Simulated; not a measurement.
The calculation used DFT PBE, scalar-relativistic, plane waves, PAW. Settings: cutoff 420 eV, Γ-centred meshes spaced at most about 0.3 Å⁻¹, and about 0.25 Å⁻¹ or finer for metals (2π included), Gaussian smearing. Cells run with spin keep no moment; the others have no spin polarisation.

Temperature and zero-point effects are left out.

Two relaxed structures of Ta3TiN4:

A.

```
Ti Ta N
1.0
     5.87447    0.00000    0.00000
    -2.93724    5.08744    0.00000
     0.00000    0.00000    2.85512
Ti Ta N
1 3 4
Direct
  0.66667 0.33333 0.50000
  0.16817 0.33634 0.50000
  0.16817 0.83183 0.50000
  0.66366 0.83183 0.50000
  0.00000 0.00000 0.00000
  0.99905 0.49953 0.00000
  0.50047 0.00095 0.00000
  0.50047 0.49953 0.00000
```

B.

```
Ti Ta N
1.0
     2.94270    0.00000    0.00000
    -1.47135    2.54845    0.00000
     0.00000    0.00000   11.38258
Ti Ta N
1 3 4
Direct
  0.00000 0.00000 0.50000
  0.00000 0.00000 0.00000
  0.00000 0.00000 0.25496
  0.00000 0.00000 0.74504
  0.66667 0.33333 0.87328
  0.66667 0.33333 0.12672
  0.66667 0.33333 0.37788
  0.66667 0.33333 0.62212
```

Question: Which arrangement of the elements on these sites is preferred, and by what margin?

Answer: B is lower, by 18 meV/atom. The two share one framework of sites and differ in which element sits where. A has Ti and Ta ordered on tungsten carbide sites, space group P-6m2 (No. 187), 10.7 Å³/atom and no gap on its mesh; B has Ti and Ta ordered on tungsten carbide sites, space group P-6m2 (No. 187), 10.7 Å³/atom and no gap. Counting N atoms around Ta and Ti (those within 1.25 times the shortest such distance or 1.15 times the sum of covalent radii, 1.27 where that leaves under three), A and B both have Ta 6, Ti 6. Both come from invented guesses. Shaken at random and relaxed again, B came back. Checks on B: no imaginary mode on a 3×3×1 q mesh.

For metals, differences of a few meV/atom aren't resolved. Spin–orbit coupling, which can matter for Ta, is left out. Cells without such a test can be saddle points.
